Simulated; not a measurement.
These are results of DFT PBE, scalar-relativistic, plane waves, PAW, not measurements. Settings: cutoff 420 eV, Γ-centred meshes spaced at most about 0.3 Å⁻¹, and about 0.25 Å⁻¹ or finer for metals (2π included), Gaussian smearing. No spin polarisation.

These are static total energies at zero pressure.

Question: Order these relaxed structures of GaP4 by energy, lowest first, with the energy over the lowest of them.
A.

```xyz
5
Lattice="0.0000 4.9569 4.9569 4.9569 0.0000 4.9569 4.9569 4.9569 0.0000" Properties=species:S:1:pos:R:3 pbc="T T T"
Ga    0.0000    0.0000    0.0000
P     1.6852    1.6852    1.6852
P     1.6852    3.2717    3.2717
P     3.2717    3.2717    1.6852
P     3.2717    1.6852    3.2717
```

B.

```xyz
5
Lattice="-2.8523 2.8523 2.8523 2.8523 -2.8523 2.8523 2.8523 2.8523 -2.8523" Properties=species:S:1:pos:R:3 pbc="T T T"
Ga    0.0000    0.0000    0.0000
P     1.4261    1.4261    1.4261
P    -1.4261    1.4261    1.4261
P     1.4261    1.4261   -1.4261
P     1.4261   -1.4261    1.4261
```

C.

```xyz
5
Lattice="4.5550 0.0000 0.0000 -2.2775 3.9447 0.0000 0.0000 0.0000 4.8163" Properties=species:S:1:pos:R:3 pbc="T T T"
Ga    0.0000    0.0000    2.4082
P     0.0000    2.6298    0.0000
P     2.2775    1.3149    0.0000
P     0.0000    2.6298    2.4082
P     2.2775    1.3149    2.4082
```

Answer: C (0 meV/atom), A (66 meV/atom), B (292 meV/atom). Forms: C P6/mmm; A F-43m; B Im-3m. Counting P atoms around Ga (those within 1.25 times the shortest such distance or 1.15 times the sum of covalent radii; the shortest distance is added where it exceeds 1.18 times the sum of covalent radii): C has Ga 6; A has Ga 4 from 2.9 Å; B has Ga 8. C holds P–P chains (shortest 2.41 Å); A holds P–P units of three or more atoms (shortest 2.24 Å) (bonds between like non-metal atoms; other contacts aren't counted). All come from invented guesses. The lowest form computed isn't among them: it has space group Cmmm (No. 65), 17.7 Å³/atom and lies 195 meV/atom below the best shown. Even the lowest of the cells shown lies +0.40 eV/atom against the elements.

In P6/mmm, F-43m, Im-3m an odd number of electrons in the primitive cell allows no gap without spin; a larger cell or a magnetic state could open one. Cells relaxed within their symmetry can be saddle points. Some types were kept out of the candidates beforehand, so the set may lack a known form.
